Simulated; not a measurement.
Theory: DFT PBE, scalar-relativistic, plane waves, PAW. All cells share a 420 eV cutoff and Γ-centred k meshes spaced at most about 0.3 Å⁻¹ (about 0.25 or finer for metals, 2π included). No spin polarisation in the final relaxations.

Temperature and zero-point effects are left out.

Two relaxed structures of BaSn4Au:

A.

```
Ba Sn Au
1.0
     0.00000    4.47102    4.47102
     4.47102    0.00000    4.47102
     4.47102    4.47102    0.00000
Ba Sn Au
1 4 1
Direct
  0.75000 0.75000 0.75000
  0.37405 0.87784 0.37405
  0.37405 0.37405 0.37405
  0.87784 0.37405 0.37405
  0.37405 0.37405 0.87784
  0.00000 0.00000 0.00000
```

B.

```
Ba Sn Au
1.0
     4.54448    0.00000    0.00000
     0.00000    4.54448    0.00000
     0.00000    0.00000    9.30131
Ba Sn Au
1 4 1
Direct
  0.50000 0.50000 0.00000
  0.00000 0.50000 0.30566
  0.50000 0.00000 0.30566
  0.00000 0.50000 0.69434
  0.50000 0.00000 0.69434
  0.00000 0.00000 0.50000
```

Question: Which would you expect to be lower, and how large is the difference?

Answer: B is lower, by 112 meV/atom. A has space group F-43m (No. 216), 29.8 Å³/atom and no gap on its mesh; B has space group P4/mmm (No. 123), 32.0 Å³/atom and no gap. Counting all near atoms (those within 1.25 times the shortest distance at each site; a plus sign parts nearer from farther groups), A has Ba 16, Sn 6+6, Au 16 and B has Ba 8+4, Sn 2+4+1, Au 8. The lower one is the more open, so pressure narrows the difference. In A, Ba is surrounded by 12 Sn at 3.71 Å and 4 Au at 3.87 Å; Sn has 6 Sn at 3.14–3.19 Å, 3 Au at 3.70 Å and 3 Ba at 3.71 Å; around Au lie 12 Sn at 3.70 Å and 4 Ba at 3.87 Å. In B, around Ba lie 8 Sn at 3.64 Å and 4 Ba at 4.54 Å; around Sn lie 2 Au at 2.90 Å, 4 Sn at 3.21 Å, 1 Sn at 3.62 Å and 2 Ba at 3.64 Å; Au has 8 Sn at 2.90 Å. Both come from invented guesses. A third cell relaxed alike, in P6/mmm, lies 23 meV/atom below the lower of the two.

Spin–orbit coupling, which can matter for Au, is left out. Cells relaxed within their symmetry can be saddle points.

Cost: 3 of the runs behind this (PBE cell relaxation; inputs of 6 atoms) took 94 s to 3.5 min of wall time each, on one thread of Arm Neoverse V2. Launch command: `dft run input.yaml --threads 1 --pin off --max-ram 2560MiB --backend cpu --events-out ev --progress --plain --runs-dir out`. The hosts were shared, and the program was a development build.
